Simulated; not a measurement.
All numbers below come from DFT PBE, scalar-relativistic, plane waves, PAW. Settings: cutoff 420 eV, Γ-centred meshes spaced at most about 0.3 Å⁻¹ (2π included), Gaussian smearing. No spin polarisation.

These are static total energies at zero pressure.

Two forms of CaBe2O3 were relaxed alike.

A. Space group Cmmm (No. 65), orthorhombic, a = 4.779 Å, b = 8.454 Å, c = 2.645 Å. Around Ca lie 2 O at 2.39 Å, 2 Ca at 2.65 Å, 6 Be at 2.71–2.83 Å and 8 O at 2.76 Å; Be is surrounded by 1 O at 1.52 Å, 4 O at 1.88 Å, 4 Be at 2.65–2.67 Å and 3 Ca at 2.71–2.83 Å; O on a site of symmetry mmm is surrounded by 2 Be at 1.52 Å and 2 Ca at 2.39 Å; around O on a site of symmetry 2/m lie 4 Be at 1.88 Å.

B. Space group Cmmm (No. 65), orthorhombic, a = 5.571 Å, b = 8.341 Å, c = 2.954 Å. Around Ca lie 4 O at 2.17 Å; Be is surrounded by 1 O at 1.43 Å and 2 O at 1.87 Å; around O on a site of symmetry m2m lie 1 Be at 1.43 Å and 2 Ca at 2.17 Å; O on a site of symmetry mmm has 4 Be at 1.87 Å.

Task: Which would you expect to be lower, and how large is the difference?

Result: B is lower, by 95 meV/atom. A has space group Cmmm (No. 65), 8.9 Å³/atom and a gap of 0.62 eV on its mesh; B has space group Cmmm (No. 65), 11.4 Å³/atom and a gap of 1.74 eV. Counting O atoms around Be and Ca (those within 1.25 times the shortest such distance or 1.15 times the sum of covalent radii; a plus sign parts nearer from farther groups), A has Ca 2+8, Be 1+4 and B has Ca 4, Be 1. The lower one is the more open, so pressure narrows the difference. Both come from invented guesses. The lowest form computed isn't among them: it has space group P4mm (No. 99), 12.1 Å³/atom and lies 147 meV/atom below the best shown.

Kohn–Sham gaps at this level usually fall short of measured ones. Cells relaxed within their symmetry can be saddle points. Some candidate types were left out of the draw beforehand, so a known form may be missing.
